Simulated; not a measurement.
# Is this In3Sb2As stable against decomposition?

These are results of DFT PBE, scalar-relativistic, plane waves, PAW, not measurements. All cells share a 420 eV cutoff and Γ-centred k meshes spaced at most about 0.3 Å⁻¹ (about 0.25 or finer for metals, 2π included). No spin polarisation.

Energies over the elements count from the elements' standard structures at the same level, with no fitted energy shifts.

All energies are static (0 K, no zero-point motion). Spin–orbit coupling, which can matter for Sb, is left out. The reference form of As is held partly by dispersion forces, which this level lacks.

The competitors are the elements and 9 reference phases of this chemical system (from databases or known types, among them In2Sb, In2SbAs, In3As, In3Sb, In5Sb3, InAs, InSb, InSb3), relaxed at the same level; other known phases may be missing.

The candidate was reached from: As/Sb ordered on a cell of InSb.

```cif
data_structure
_symmetry_space_group_name_H-M 'P 1'
_symmetry_Int_Tables_number 1
_cell_length_a 6.0020
_cell_length_b 8.8712
_cell_length_c 3.0663
_cell_angle_alpha 90.000
_cell_angle_beta 90.000
_cell_angle_gamma 90.000
_cell_volume 163.27
loop_
_atom_site_label
_atom_site_type_symbol
_atom_site_fract_x
_atom_site_fract_y
_atom_site_fract_z
_atom_site_occupancy
In1 In 0.00000 0.00000 0.40670 1
In2 In 0.00000 0.67435 0.90876 1
In3 In 0.00000 0.32565 0.90876 1
Sb1 Sb 0.50000 0.67647 0.13713 1
Sb2 Sb 0.50000 0.32353 0.13713 1
As1 As 0.50000 0.00000 0.25152 1
```

Question: Into what would it decompose?

Answer: Its formation energy is 0.064 eV/atom. The lowest competing mixture at this composition is this:

| phase | space group | source | share of atoms | ΔE_f (eV/atom) |
| --- | --- | --- | --- | --- |
| InAs | F-43m (No. 216) | COD | 0.3333 | -0.244 |
| InSb | F-43m (No. 216) | COD | 0.6667 | -0.128 |

The mixture lies at -0.167 eV/atom, and the candidate lies 0.23 eV/atom above it. The candidate matches no cell in the subsets of the Crystallography Open Database and the Materials Project at hand. A phase this far over the hull is unlikely to be made.
